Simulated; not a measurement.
All numbers below come from DFT PBE, scalar-relativistic, plane waves, PAW. All cells share a 420 eV cutoff and Γ-centred k meshes spaced at most about 0.3 Å⁻¹ (about 0.25 or finer for metals, 2π included). Cells run with spin keep no moment; the others have no spin polarisation.

All energies are static (0 K, no zero-point motion).

Compare these two cells of HfNiS4, each relaxed at this level.

A.

Space group P-6m2 (No. 187). a = 5.999 Å, b = 5.999 Å, c = 3.228 Å, α = 90.00°, β = 90.00°, γ = 120.00°
| atom | site | symmetry | x | y | z |
| --- | --- | --- | --- | --- | --- |
| Hf | 1a | -6m2 | 0.0000 | 0.0000 | 0.0000 |
| Ni | 1c | -6m2 | 0.3333 | 0.6667 | 0.0000 |
| S | 1e | -6m2 | 0.6667 | 0.3333 | 0.0000 |
| S | 3k | mm2 | 0.0242 | 0.5121 | 0.5000 |

B.

Space group F-43m (No. 216). a = 7.233 Å, b = 7.233 Å, c = 7.233 Å, α = 90.00°, β = 90.00°, γ = 90.00°
```csv
atom,site,symmetry,x,y,z
Hf,4d,-43m,0.2500,0.2500,0.7500
Ni,4a,-43m,0.0000,0.0000,0.0000
S,16e,.3m,0.1254,0.3746,0.1254
```

**Question.** Which is lower in energy, and by how much?

**Answer.** A is lower, by 0.30 eV/atom. A has space group P-6m2 (No. 187), 16.8 Å³/atom and no gap on its mesh; B has space group F-43m (No. 216), 15.8 Å³/atom and no gap. Counting S atoms around Hf and Ni (those within 1.25 times the shortest such distance or 1.15 times the sum of covalent radii; the shortest distance is added where it is long for a bond), A has Hf 15 from 3.4 Å, Ni 6 and B has Hf 12, Ni 12 from 3.0 Å. The lower one is the more open, so pressure narrows the difference. Even the lower one lies +0.40 eV/atom against the reference forms of the elements (uncorrected), so neither is stable at this level. Both come from invented guesses. The lowest form computed isn't among them: it has Hf and Ni ordered on fluorite sites, space group P4/mmm (No. 123), 18.0 Å³/atom and lies 0.85 eV/atom below the best shown.

These runs have no spin–orbit coupling, which can matter for Hf. No Hubbard U is applied to the 3d shell of Ni. Cells relaxed within their symmetry can be saddle points. Some structure types and database cells were kept out of the candidates from the start, so a known form may be missing.
